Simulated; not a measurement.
This guess for MgSe5 is about to be relaxed.

```cif
data_structure
_symmetry_space_group_name_H-M 'P 1'
_symmetry_Int_Tables_number 1
_cell_length_a 6.0784
_cell_length_b 6.0784
_cell_length_c 6.0784
_cell_angle_alpha 60.000
_cell_angle_beta 60.000
_cell_angle_gamma 60.000
_cell_volume 158.80
loop_
_atom_site_label
_atom_site_type_symbol
_atom_site_fract_x
_atom_site_fract_y
_atom_site_fract_z
_atom_site_occupancy
Mg1 Mg 0.00000 0.00000 0.00000 1
Se1 Se 0.75000 0.75000 0.75000 1
Se2 Se 0.37500 0.37500 0.87500 1
Se3 Se 0.37500 0.87500 0.37500 1
Se4 Se 0.87500 0.37500 0.37500 1
Se5 Se 0.37500 0.37500 0.37500 1
```

All numbers below come from DFT PBE, scalar-relativistic, plane waves, PAW. Cutoff 420 eV, Gaussian smearing, Γ-centred meshes. Cell and atoms relax first on a coarse mesh and then on a finer one. In between, the cell is made exact in the group found at 0.06 Å. In metals the finer mesh still leaves noise of several meV/atom or more. The steps can't lower the symmetry of their start. No spin polarisation.

A guess keeps its type if space group and coordination stay and the shape of the cell changes little (axis ratios within about 15 %, angles within 6°); the volume may change.

Problem. Will the relaxed cell still be of the starting type?

Solution. It keeps its type. The symmetry stays F-43m (No. 216). The volume per atom shrinks by 16.5 %, from 26.5 to 22.1 Å³. The shortest distance goes from 3.04 Å (Se–Se) to 2.85 Å (Se–Se). Counting neighbours within 15 % of an atom's shortest distance, the start has Mg 16, Se 6/16 and the end Mg 16, Se 6/16.

Formation energies are uncorrected and refer to the elements' standard structures at the same level.

Problem. At what energy does it end?

Solution. +0.42 eV/atom. The separate elements lie lower, so it is unstable against them.

The last run used an 8×8×8 mesh for its 6-atom cell and Gaussian smearing of 0.10 eV. The cell is a metal run without spin; a magnetic state may lie lower. The reference form of Se is held partly by dispersion forces, which this level lacks. Symmetry constrained the relaxation, so the result can be a saddle point. Another cell of MgSe5 relaxed alike, in R32, lies 0.53 eV/atom lower, so this cell isn't the stable form at this level.

In counts of neighbours, a slash parts the counts of unlike sites.

Wall times with 6 atoms in the input, where recorded: PBE single point, 5.8 s; PBE cell relaxation (3 runs), 24 to 88 s each. They ran on one thread of Intel Xeon at 2.7 GHz. Launch command: `dft run input.yaml --threads 1 --pin off --max-ram 2560MiB --backend cpu --events-out ev --progress --plain --runs-dir out`. This isn't a like-for-like benchmark. The hosts were shared, and the program was a development build.
